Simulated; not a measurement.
A relaxation computed with an electronic-structure code, from input to last step.

```yaml
crystal:
  lattice:
    - [4.6230626517, 0.0, 0.0]
    - [-2.3115313258, 4.0036896996, 0.0]
    - [0.0, 0.0, 3.6497866709]
  atoms:
    - { symbol: Zr, position: [0.0, 0.0, 0.0] }
    - { symbol: Sn, position: [0.3333333333, 0.6666666667, 0.5] }
    - { symbol: Sn, position: [0.6666666667, 0.3333333333, 0.5] }
basis:
  ecutwfc: 420
kpoints:
  mp_grid: { grid: [6, 6, 6] }
hamiltonian:
  xc: pbe
scf:
  occupations: { method: gaussian, width: 0.1 }
  lower_state_search: "off"
output:
  forces: true
  stress: true
  eigenvalues: true
relax:
  adjacent_minimum: "off"
  f_tol: 0.04
  max_steps: 70
  cell: { stress_tol: 0.4 }
```

```bash
dft run input.yaml --threads 1 --pin off --max-ram 2560MiB --backend cpu --events-out ev --progress --plain --runs-dir out
```

Method: DFT PBE, scalar-relativistic, plane waves, PAW.

Of 9 frames 9 are shown, positions in Å and forces in eV/Å; the SCF threshold varies from step to step. Steps run on the plane waves of an earlier cell, with a Pulay correction in the pressure. The basis is chosen afresh for the last frame, the zero of the energies, and at times for earlier ones too; energy and pressure step there, also at an unchanged geometry. Here that happened at step 9 (-2 meV/atom, 0.1 GPa); the frames before carry an error of that size.

```xyz
3
Lattice="4.6231 0.0000 0.0000 -2.3115 4.0037 0.0000 0.0000 0.0000 3.6498" Properties=species:S:1:pos:R:3:forces:R:3 pbc="T T T" step=1 free_energy_over_end_meV_per_atom=450.24 pressure_GPa=12.01
Zr    0.0000    0.0000    0.0000    0.0000    0.0000    0.0000
Sn    0.0000    2.6691    1.8249    0.0000    0.0000    0.0000
Sn    2.3115    1.3346    1.8249    0.0000    0.0000    0.0000
3
Lattice="4.8484 0.0000 0.0000 -2.4242 4.1989 0.0000 0.0000 0.0000 3.6475" Properties=species:S:1:pos:R:3:forces:R:3 pbc="T T T" step=2 free_energy_over_end_meV_per_atom=296.11 pressure_GPa=2.28
Zr    0.0000    0.0000    0.0000    0.0000    0.0000    0.0000
Sn    0.0000    2.7992    1.8238    0.0000    0.0000    0.0000
Sn    2.4242    1.3996    1.8238    0.0000    0.0000    0.0000
3
Lattice="4.9888 0.0000 0.0000 -2.4944 4.3204 0.0000 0.0000 0.0000 3.4731" Properties=species:S:1:pos:R:3:forces:R:3 pbc="T T T" step=3 free_energy_over_end_meV_per_atom=186.26 pressure_GPa=-0.01
Zr    0.0000    0.0000    0.0000    0.0000    0.0000    0.0000
Sn    0.0000    2.8803    1.7366    0.0000    0.0000    0.0000
Sn    2.4944    1.4401    1.7366    0.0000    0.0000    0.0000
3
Lattice="5.0889 0.0000 0.0000 -2.5445 4.4072 0.0000 0.0000 0.0000 3.2966" Properties=species:S:1:pos:R:3:forces:R:3 pbc="T T T" step=4 free_energy_over_end_meV_per_atom=101.28 pressure_GPa=-0.81
Zr    0.0000    0.0000    0.0000    0.0000    0.0000    0.0000
Sn    0.0000    2.9381    1.6483    0.0000    0.0000    0.0000
Sn    2.5445    1.4691    1.6483    0.0000    0.0000    0.0000
3
Lattice="5.1612 0.0000 0.0000 -2.5806 4.4698 0.0000 0.0000 0.0000 3.1187" Properties=species:S:1:pos:R:3:forces:R:3 pbc="T T T" step=5 free_energy_over_end_meV_per_atom=28.52 pressure_GPa=-0.21
Zr    0.0000    0.0000    0.0000    0.0000    0.0000    0.0000
Sn    0.0000    2.9798    1.5593    0.0000    0.0000    0.0000
Sn    2.5806    1.4899    1.5593    0.0000    0.0000    0.0000
3
Lattice="5.2404 0.0000 0.0000 -2.6202 4.5383 0.0000 0.0000 0.0000 2.9406" Properties=species:S:1:pos:R:3:forces:R:3 pbc="T T T" step=6 free_energy_over_end_meV_per_atom=5.39 pressure_GPa=1.82
Zr    0.0000    0.0000    0.0000    0.0000    0.0000    0.0000
Sn    0.0000    3.0256    1.4703    0.0000    0.0000    0.0000
Sn    2.6202    1.5128    1.4703    0.0000    0.0000    0.0000
3
Lattice="5.2693 0.0000 0.0000 -2.6347 4.5634 0.0000 0.0000 0.0000 2.9847" Properties=species:S:1:pos:R:3:forces:R:3 pbc="T T T" step=7 free_energy_over_end_meV_per_atom=2.25 pressure_GPa=-0.45
Zr    0.0000    0.0000    0.0000    0.0000    0.0000    0.0000
Sn    0.0000    3.0423    1.4923    0.0000    0.0000    0.0000
Sn    2.6347    1.5211    1.4923    0.0000    0.0000    0.0000
3
Lattice="5.2588 0.0000 0.0000 -2.6294 4.5542 0.0000 0.0000 0.0000 2.9802" Properties=species:S:1:pos:R:3:forces:R:3 pbc="T T T" step=8 free_energy_over_end_meV_per_atom=2.02 pressure_GPa=-0.02
Zr    0.0000    0.0000    0.0000    0.0000    0.0000    0.0000
Sn    0.0000    3.0361    1.4901    0.0000    0.0000    0.0000
Sn    2.6294    1.5181    1.4901    0.0000    0.0000    0.0000
3
Lattice="5.2588 0.0000 0.0000 -2.6294 4.5542 0.0000 0.0000 0.0000 2.9802" Properties=species:S:1:pos:R:3:forces:R:3 pbc="T T T" step=9 free_energy_over_end_meV_per_atom=0.00 pressure_GPa=0.08
Zr    0.0000    0.0000    0.0000    0.0000    0.0000    0.0000
Sn    0.0000    3.0361    1.4901    0.0000    0.0000    0.0000
Sn    2.6294    1.5181    1.4901    0.0000    0.0000    0.0000
```

The start puts this composition into another compound's structure type, which needn't suit it. At the end the space group is P6/mmm (tolerance 0.05 Å).

It took 46 s on 1 thread of Intel(R) Xeon(R) Platinum 8259CL CPU @ 2.50GHz (Skylake/Cascade Lake) (shared host), peak memory 0.43 GiB.

The k mesh is coarse.